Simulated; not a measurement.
## Structures of KTa: which is lowest?

Plane-wave DFT with scalar-relativistic PAW potentials, cutoff 420 eV, Γ-centred meshes chosen by cell and gap, Gaussian smearing with energies taken to zero width. Every cell was relaxed (cell and atoms) in a run of its own, within the symmetry of its start. Functional: PBE.

Relaxed structures (starts from databases or built by putting these elements on another compound's sites):
A. Pmma, 4 atoms in the computed cell, a = 4.663 Å, b = 2.933 Å, c = 10.055 Å; sites (symmetry × multiplicity) K mm2 × 2, Ta mm2 × 2; start: built
B. P4_2/mmc, 4 atoms in the computed cell, a = 2.816 Å, c = 13.273 Å; sites (symmetry × multiplicity) K mmm. × 2, Ta -4m2 × 2; start: built

Task: Rank them by energy. Could pressure change the order?

Result:
| structure | group | E − E(lowest) (meV/atom) | V (Å³/atom) | gap on mesh (eV) |
| --- | --- | --- | --- | --- |
| A | Pmma | 0.0 | 34.38 | 0.00 |
| B | P4_2/mmc | 361 | 26.31 | 0.00 |

A is lowest, 361 meV/atom under B. B is denser by 8.07 Å³/atom, so pressure favours it: ΔE/ΔV, with ΔE in eV and 1 eV/Å³ = 160.2 GPa, gives about 7 GPa for equal enthalpy if both cells were rigid, a rough figure since the two compress differently. Other structures may lie lower than all of these, and vibrations aren't counted.

Spin-orbit coupling is left out, which matters for the bands of heavy elements.

Of two timed runs behind this (PBE cell relaxation; inputs of 4 atoms), the shorter took 3 min of wall time and the longer 7 min, on one thread of AMD EPYC 7R43 (Zen 3) or Arm Neoverse N1. Launch command: `dft run input.yaml --threads 1 --pin off --max-ram 2560MiB --backend cpu --events-out ev --progress --plain --runs-dir out`. The hosts were shared with other jobs. The program was a development build.
